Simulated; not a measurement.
The calculation used DFT PBE, scalar-relativistic, plane waves, PAW. Settings: cutoff 420 eV, Γ-centred meshes spaced at most about 0.3 Å⁻¹ (2π included), Gaussian smearing. No spin polarisation.

Each guess is relaxed in cell and atoms at zero pressure, on a coarse mesh first where it starts far from rest and then on a converged one. The steps can't lower the symmetry of the start, but it can rise. Energies are static (0 K, no zero-point motion).

Two unrelaxed guesses for Zn3CdS4:

A.

```yaml
crystal:
  lattice:
    - [3.85852, 0.00000, 0.00000]
    - [-1.92926, 3.34157, 0.00000]
    - [0.00000, 0.00000, 12.59608]
  atoms:
    - { symbol: Zn, position: [0.33333, 0.66667, 0.50000] }
    - { symbol: Zn, position: [0.66667, 0.33333, 0.25000] }
    - { symbol: Zn, position: [0.66667, 0.33333, 0.75000] }
    - { symbol: Cd, position: [0.33333, 0.66667, 0.00000] }
    - { symbol: S, position: [0.33333, 0.66667, 0.19250] }
    - { symbol: S, position: [0.33333, 0.66667, 0.69250] }
    - { symbol: S, position: [0.66667, 0.33333, 0.44250] }
    - { symbol: S, position: [0.66667, 0.33333, 0.94250] }
```

B.

```yaml
crystal:
  lattice:
    - [-2.72797, 2.72797, 5.45593]
    - [2.72797, -2.72797, 5.45593]
    - [2.72797, 2.72797, -5.45593]
  atoms:
    - { symbol: Zn, position: [0.75000, 0.25000, 0.50000] }
    - { symbol: Zn, position: [0.50000, 0.50000, 0.00000] }
    - { symbol: Zn, position: [0.25000, 0.75000, 0.50000] }
    - { symbol: Cd, position: [0.00000, 0.00000, 0.00000] }
    - { symbol: S, position: [0.87500, 0.37500, 0.00000] }
    - { symbol: S, position: [0.62500, 0.62500, 0.50000] }
    - { symbol: S, position: [0.37500, 0.87500, 0.00000] }
    - { symbol: S, position: [0.12500, 0.12500, 0.50000] }
```

**Question.** Do they relax into the same structure? If not, which is lower?

**Answer.** No. B ends lower, by 15 meV/atom. A: P3m1 at 20.3 Å³/atom → P3m1 at 21.6 Å³/atom; B: I-42m at 20.3 Å³/atom → I-42m at 21.5 Å³/atom. Counting S atoms around Cd and Zn (those within 1.25 times the shortest such distance or 1.15 times the sum of covalent radii, 1.27 where that leaves under three), the end of A and the end of B both have Zn 4, Cd 4. End of A. Conventional cell: a = 3.920 Å, c = 12.961 Å. Zn on its first site is surrounded by 4 S at 2.36–2.39 Å; Cd has 4 S at 2.50–2.55 Å; around S on its first site lie 3 Zn at 2.39 Å and 1 Cd at 2.55 Å; 5 more sites not described. End of B. Conventional cell: a = 5.568 Å, c = 11.088 Å. Zn on a site of symmetry -4 is surrounded by 4 S at 2.37 Å; around Cd lie 4 S at 2.54 Å; S has 3 Zn at 2.36–2.37 Å and 1 Cd at 2.54 Å; 1 more site not described.

Shaken at random and relaxed again, the end of A came back. Shaken at random and relaxed again, the end of B came back. Neither end is the lowest form computed: that has Zn and Cd ordered on wurtzite sites, space group Pmn2_1 (No. 31) and lies 1 meV/atom below the better end. Some types were kept out of the candidates beforehand, so the set may lack a known form.
